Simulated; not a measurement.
The numbers come from plane-wave PAW DFT: PBE, no spin polarisation, 420 eV, 5×5×5 Γ-centred k points, fermi-dirac occupations (width 0.1 eV). Nothing was relaxed.

Computed maps in the lattice plane spanned by a (left to right, 6.03 Å, 18 points from zero) and b (bottom to top, 6.03 Å, 18 points from zero), 90° apart, at height 0.750 along c. The fields are smooth PAW ones with compensation charges, not the true ones near nuclei.

Valence density. Digits on a logarithmic scale: 0 up to 0.03 e/Å³, each further digit a factor of 1.6, 9 from 1.3 e/Å³ up:
```
764210000023579999
864210000013579999
864210000013579999
754210000123568999
654321111223456777
443332222333445555
333344444433333333
223455666543322222
123467887654211000
023579999864210000
013579999864210000
013579999864210000
123468999754210000
123456777643321101
233344555443332222
333333333333334444
543322111223445666
654211000123467887
```

ELF. Ten even steps from '0' (0.01) to '9' (0.80):
```
984100000013799768
996200000014898215
996200000014898426
985200000013799879
863111000112479999
632122332212247787
322235666422223444
112368888752111111
012689999974110000
013799658985200000
014898215996200000
013799437995200000
012599989973100000
011269999842110000
111125786421111111
211112332111113554
621110000111247998
962110000011489999
```

Task: The cell is InAgSe2. Which atoms lie within 0.2 Å of this plane, and where (fractions of a and b)?

Result: Se at (0.38, 0.38), Se at (0.88, 0.88). The whole cell:
```xyz
8
Lattice="0.0000 6.0328 0.0000 6.0328 0.0000 0.0000 3.0164 3.0164 -5.7932" Properties=species:S:1:pos:R:3 pbc="T T T"
Se    4.5246    4.5246   -4.3449
Se    1.5082    4.5246   -1.4483
Se    7.5410    7.5410   -4.3449
Se    4.5246    1.5082   -1.4483
Ag    0.0000    0.0000    0.0000
Ag    3.0164    6.0328   -2.8966
In    3.0164    3.0164    0.0000
In    6.0328    3.0164   -2.8966
```

Origin: a known structure type with other elements, at an estimated volume, so it need not be a known compound.

The run behind this (8 atoms in its input) needed 2.3 min on one thread (processor not recorded). The program was a development build.
